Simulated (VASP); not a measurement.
# HPbO2 (P4/mmm) in VASP: a series of runs, part 2 of 2

VASP 6.6.1. The steps go on from the part before.

## Step 3: Single point, PBE

This run uses another cell than the first one, of 14.80 Å³/atom, 0.661 times its volume.

Contents of INCAR:

```
SYSTEM = HPbO2
PREC = Accurate ; ENCUT = 520
EDIFF = 1E-7 ; ISMEAR = 0
SIGMA = 0.1 ; LREAL = .False.
LASPH = .True. ; NELM = 100
ALGO = Normal ; ISIF = 2
LWAVE = .False. ; LCHARG = .False.
GGA = PE ; NBANDS = 22
```

Contents of KPOINTS:

```
regular mesh
0
Gamma
  6 6 4
  0 0 0
```

Contents of POSCAR:

```
HPbO2
1.0
    3.1146130405      0.0000000000      0.0000000000
    0.0000000000      3.1146130405      0.0000000000
    0.0000000000      0.0000000000      6.1008069912
H Pb O
1 1 2
Direct
    0.5000000000      0.5000000000      0.5000000000
    0.0000000000      0.0000000000      0.0000000000
    0.0000000000      0.0000000000      0.3463086346
    0.0000000000      0.0000000000      0.6536913654
```

Potentials or basis: VASP PAW PBE potentials, release 64 (H, Pb_d, O).

The run is started by

```console
$ cat potpaw_PBE.64/H/POTCAR potpaw_PBE.64/Pb_d/POTCAR potpaw_PBE.64/O/POTCAR > POTCAR
$ mpirun -np 1 vasp_std > vasp.out
```

OUTCAR:

```text
SYSTEM = HPbO2
   PREC = Accurate
   ENCUT = 520
   EDIFF = 1E-7
   ISMEAR = 0
   LREAL = .False.
   LASPH = .True.
   NELM = 100
   ISIF = 2
   GGA = PE

 ion  position               nearest neighbor table
   1  0.500  0.500  0.500-
   2  0.000  0.000  0.000-   3 2.11   4 2.11
   3  0.000  0.000  0.346-   4 1.88   2 2.11
   4  0.000  0.000  0.654-   3 1.88   2 2.11

  LATTYP: Found a simple tetragonal cell.
 ALAT       =     3.1146130405
 C/A-ratio  =     1.9587688460

  Lattice vectors:

 A1 = (   3.1146130405,   0.0000000000,   0.0000000000)
 A2 = (   0.0000000000,   3.1146130405,   0.0000000000)
 A3 = (   0.0000000000,   0.0000000000,   6.1008069912)

Analysis of symmetry for initial positions (statically):
=====================================================================
 Subroutine PRICEL returns:
 Original cell was already a primitive cell.

 Routine SETGRP: Setting up the symmetry group for a
 simple tetragonal supercell.

 Subroutine GETGRP returns: Found 16 space group operations
 (whereof 16 operations were pure point group operations)
 out of a pool of 16 trial point group operations.

The static configuration has the point symmetry D_4h.

Analysis of symmetry for dynamics (positions and initial velocities):
=====================================================================
 Subroutine PRICEL returns:
 Original cell was already a primitive cell.

 Routine SETGRP: Setting up the symmetry group for a
 simple tetragonal supercell.

 Subroutine GETGRP returns: Found 16 space group operations
 (whereof 16 operations were pure point group operations)
 out of a pool of 16 trial point group operations.

The dynamic configuration has the point symmetry D_4h.

 Subroutine INISYM returns: Found 16 space group operations
 (whereof 16 operations are pure point group operations),
 and found     1 'primitive' translations

[... 115 lines left out ...]
   IALGO  =     38    algorithm
   IMIX   =      4    mixing-type and parameters
     AMIX     =   0.40;   BMIX     =  1.00
     AMIX_MAG =   1.60;   BMIX_MAG =  1.00
  volume/ion in A,a.u.               =      14.80        99.85
  Fermi-wavevector in a.u.,A,eV,Ry     =   1.260272  2.381569 21.609933  1.588285
  Thomas-Fermi vector in A             =   2.393790
   LORBIT       =      0    0 simple, 1 ext, 2 COOP (PROOUT), +10 PAW based schemes
   GGA     = PE    functional components
   LHFCALC =     F    Hartree Fock is set to
   AEXX    =    0.0000 exact exchange contribution
   IVDW    =     0    specifies the selected vdW correction
   LEPSILON=     F    determine dielectric tensor
   LRPA    =     F    only Hartree local field effects (RPA)
 non-spin polarized calculation
 Gauss-broadening in eV      SIGMA  =   0.10
  energy-cutoff  :      520.00
  volume of cell :       59.18
 maximum number of plane-waves:      1624
 NGX is ok and might be reduce to    24
   NGX = 11   NGY = 11   NGZ = 23

 number of electron      27.0000006 magnetization

 Free energy of the ion-electron system (eV)
  ---------------------------------------------------
  ext. energy  EPLUGINS =         0.00000000
  ---------------------------------------------------
  free energy    TOTEN  =       -12.75277204 eV

  energy without entropy =      -12.74312140  energy(sigma->0) =      -12.74794672

 E-fermi :   2.8232     XC(G=0):  -9.6251

 val. band max:        2.8201341885   @ k =   0.5000   0.0000   0.0000
 cond. band min:       2.8266088800   @ k =   0.3333   0.0000   0.0000
 fundamental gap:      0.0064746915
 Fermi energy:         2.8231675063

 k-point     1 :       0.0000    0.0000    0.0000
  band No.  band energies     occupation
      1     -15.9886      2.00000
      2     -14.6066      2.00000
      3     -13.8332      2.00000
      4     -13.7038      2.00000
      5     -13.7038      2.00000
      6     -13.4485      2.00000
[... 589 lines left out ...]
     21      15.1896      0.00000
     22      16.3577      0.00000

 [... further k-points ...]

------------------------ aborting loop because EDIFF is reached ----------------------------------------

  FORCE on cell =-STRESS in cart. coord.  units (eV):
  Direction    XX          YY          ZZ          XY          YZ          ZX
  --------------------------------------------------------------------------------------
  -------------------------------------------------------------------------------------
  Total       -0.1249263     -0.1249263      0.1840310      0.0000000      0.0000000      0.0000000
  in kB       -3.3819641     -3.3819641      4.9820273      0.0000000      0.0000000      0.0000000
  external PRESSURE =      -0.5939669 kB  Pullay stress =       0.0000000 kB

 VOLUME and BASIS-vectors are now :
 -----------------------------------------------------------------------------
  energy-cutoff  :      520.00
  volume of cell :       59.18
      direct lattice vectors                 reciprocal lattice vectors
     3.114613041  0.000000000  0.000000000     0.321067172  0.000000000  0.000000000
     0.000000000  3.114613041  0.000000000     0.000000000  0.321067172  0.000000000
     0.000000000  0.000000000  6.100806991     0.000000000  0.000000000  0.163912742

 POSITION                                       TOTAL-FORCE (eV/Angst)
 -----------------------------------------------------------------------------------
      1.55731      1.55731      3.05040         0.000000      0.000000      0.000000
      0.00000      0.00000      0.00000         0.000000      0.000000      0.000000
      0.00000      0.00000      2.11276         0.000000     -0.000000      0.094065
      0.00000      0.00000      3.98804         0.000000     -0.000000     -0.094065
 -----------------------------------------------------------------------------------
    total drift:                               -0.000000      0.000000      0.000000

  FREE ENERGIE OF THE ION-ELECTRON SYSTEM (eV)
  ---------------------------------------------------
  free  energy   TOTEN  =       -12.7527720404 eV

  energy  without entropy=      -12.7431213965  energy(sigma->0) =      -12.74794672
```

It took 32 s on 1 thread of Intel Xeon Platinum 8488C (Sapphire Rapids), shared host; peak memory 0.19 GiB.

What came out:

| Property | Result |
| --- | --- |
| Free energy | -12.7528 eV |
| Pressure | -0.1 GPa |
| Largest force | 0.094 eV/Å |
| Band gap on the k mesh | none (metal or under the smearing width) |

Forces on the atoms (eV/Å):
```
H    0.000  0.000  0.000
Pb   0.000  0.000  0.000
O    0.000  0.000  0.094
O    0.000  0.000 -0.094
```

Stress tensor (GPa, compression positive):
```
-0.34  0.00  0.00
 0.00 -0.34  0.00
 0.00  0.00  0.50
```

Levels at points of the mesh, in eV from the Fermi level:
```csv
k point,band 11,band 12,band 13,band 14,band 15,band 16,band 17,band 18
"(0.00, 0.00, 0.00)",-1.59,-1.21,-0.16,-0.13,-0.13,4.68,7.35,7.35
"(0.50, 0.00, 0.00)",-1.53,-1.37,-1.28,-0.59,0.00,1.91,7.89,8.62
"(0.50, 0.50, 0.00)",-1.11,-1.11,-0.23,-0.22,0.13,0.25,0.25,5.52
"(0.00, 0.00, 0.50)",-1.39,-0.77,-0.41,-0.41,2.22,4.66,7.48,7.48
"(0.50, 0.00, 0.50)",-3.86,-1.19,-0.26,-0.23,1.88,2.71,6.92,8.73
"(0.50, 0.50, 0.50)",-2.72,-2.35,-2.35,-0.21,0.92,0.92,3.44,5.09
```

Caveat: an odd number of electrons without spin polarisation forces a metal; a magnetic or distorted state may lie lower.

## Step 4: Relaxation of cell and atoms, PBE

This run uses another cell than the first one, of 17.01 Å³/atom, 0.760 times its volume.

Contents of INCAR:

```
SYSTEM = HPbO2
  PREC = Accurate
  ENCUT = 600
  EDIFF = 1E-7
  ISMEAR = 0
  SIGMA = 0.1
  LREAL = .FALSE.
  LASPH = .TRUE.
  NELM = 100
  ALGO = Fast
  ISIF = 3
  LWAVE = .FALSE.
  LCHARG = .FALSE.
  GGA = PE
  IBRION = 2
  NSW = 90
  EDIFFG = -0.04
```

Contents of KPOINTS:

```
Automatic mesh
0
G
  6 6 4
  0 0 0
```

Contents of POSCAR:

```
HPbO2
1.0
    3.2388706900      0.0000000000      0.0000000000
    0.0000000000      3.2388706900      0.0000000000
    0.0000000000      0.0000000000      6.4850329800
H Pb O
1 1 2
Direct
    0.5000000000      0.5000000000      0.5000000000
    0.0000000000      0.0000000000      0.0000000000
    0.0000000000      0.0000000000      0.3303786600
    0.0000000000      0.0000000000      0.6696213400
```

The run is started by

```console
$ cat potpaw_PBE.64/H/POTCAR potpaw_PBE.64/Pb_d/POTCAR potpaw_PBE.64/O/POTCAR > POTCAR
$ mpirun -np 1 vasp_std > vasp.out
```

Run time: 23 min. Hardware: 1 thread of Intel Xeon Platinum 8488C (Sapphire Rapids), shared host; peak memory 0.26 GiB.

It converged, with:

| Item | Value |
| --- | --- |
| Free energy | -13.4168 eV |
| Relaxed volume | 20.12 Å³/atom |
| Relaxed cell | a = 3.712 Å, b = 3.712 Å, c = 5.841 Å, α = 90.00°, β = 90.00°, γ = 90.00° |
| Space group after relaxing (to 0.05 Å) | P4/mmm (No. 123) |
| Energy gained by relaxing | 229.6 meV/atom |
| Ionic steps | 47 |
| Pressure after relaxing | 0.0 GPa |
| Largest force after relaxing | 0.006 eV/Å |
| Band gap on the k mesh | none (metal or under the smearing width) |

Forces in eV/Å, atoms in the order of the input:
```
H    0.000  0.000  0.000
Pb   0.000  0.000  0.000
O    0.000  0.000 -0.006
O    0.000  0.000  0.006
```

Stress tensor (GPa, compression positive):
```
 0.09  0.00  0.00
 0.00  0.09  0.00
 0.00  0.00 -0.20
```

The path:
```tsv
step	energy change (eV)	largest force (eV/Å)	pressure (GPa)	volume (Å³)
1	0.0000	0.1930	-6.35	68.03
3	-0.1687	0.5449	-0.92	64.14
5	-0.2595	0.1442	0.49	59.68
7	-0.2693	0.1436	-1.60	58.97
9	-0.2780	0.2451	-0.67	58.24
11	-0.3849	1.0155	4.83	51.68
13	-0.3867	1.0718	4.16	52.02
15	-0.3875	1.0567	4.37	51.91
17	-0.3877	0.9534	5.37	51.46
19	-0.3890	1.0061	4.92	51.67
21	-0.3958	1.0006	4.93	51.71
23	-0.4225	0.9455	5.02	51.88
25	-0.5141	0.5023	5.61	52.56
27	-0.5506	0.3668	6.44	53.11
29	-0.6549	0.0819	2.24	56.51
31	-0.7398	0.1451	-1.03	63.09
33	-0.8073	0.8718	0.90	66.38
35	-0.8732	0.6390	2.75	71.75
37	-0.8941	0.4197	0.93	73.92
39	-0.9094	0.0924	-0.22	77.23
41	-0.9112	0.2025	0.21	77.45
43	-0.9154	0.0061	0.55	78.47
45	-0.9166	0.2079	0.09	79.32
47	-0.9183	0.0062	-0.01	80.49
```

Final structure:
```
CELL_PARAMETERS angstrom
3.71229 0.00000 0.00000
0.00000 3.71229 0.00000
0.00000 0.00000 5.84061
ATOMIC_POSITIONS crystal
H 0.50000 0.50000 0.50000
Pb 0.00000 0.00000 0.00000
O 0.00000 0.00000 0.38798
O 0.00000 0.00000 0.61202
```

Levels at points of the mesh, in eV from the Fermi level:
| k point | band 10 | band 11 | band 12 | band 13 | band 14 | band 15 | band 16 | band 17 |
| --- | --- | --- | --- | --- | --- | --- | --- | --- |
| (0.00, 0.00, 0.00) | -5.19 | -4.68 | -0.66 | 0.07 | 0.07 | 1.81 | 4.31 | 4.31 |
| (0.50, 0.00, 0.00) | -5.14 | -4.11 | -1.25 | -0.43 | 0.12 | 0.58 | 2.96 | 7.31 |
| (0.50, 0.50, 0.00) | -5.63 | -3.45 | -0.28 | -0.28 | -0.18 | 0.03 | 0.03 | 3.75 |
| (0.00, 0.00, 0.50) | -5.12 | -5.12 | -0.76 | -0.23 | -0.23 | 4.33 | 4.68 | 6.08 |
| (0.50, 0.00, 0.50) | -5.76 | -5.06 | -2.22 | -0.14 | 0.35 | 0.66 | 5.25 | 7.97 |
| (0.50, 0.50, 0.50) | -5.49 | -5.49 | -1.42 | -1.42 | -0.11 | 1.23 | 1.23 | 8.50 |

Caveat: the volume moved by over 15 % at a fixed basis, so the end points are rough; an odd number of electrons without spin polarisation forces a metal; a magnetic or distorted state may lie lower.

## Step 5: Summary

| task | cell | k mesh | cutoff (eV) | gap on the mesh (eV) | pressure (GPa) | largest force (eV/Å) |
| --- | --- | --- | --- | --- | --- | --- |
| single point | P4/mmm, 22.37 Å³/atom | 12 × 12 × 8 | 520 | none | 0.3 | 0.53 |
| single point | P4/mmm, 14.8 Å³/atom | 6 × 6 × 4 | 520 | none | -0.1 | 0.09 |
| relaxation of cell and atoms | relaxed | 6 × 6 × 4 | 600 | none | 0.0 | 0.01 |

Alike in all rows: level PBE; potentials or basis VASP PAW PBE potentials, release 64 (H, Pb_d, O); no spin polarisation; smearing gaussian 0.1 eV.

Caveats: an odd number of electrons without spin polarisation forces a metal; a magnetic or distorted state may lie lower; the volume moved by over 15 % at a fixed basis, so the end points are rough (some runs).

Total energies depend on the potentials used, so only differences within one code and one set of settings carry meaning.
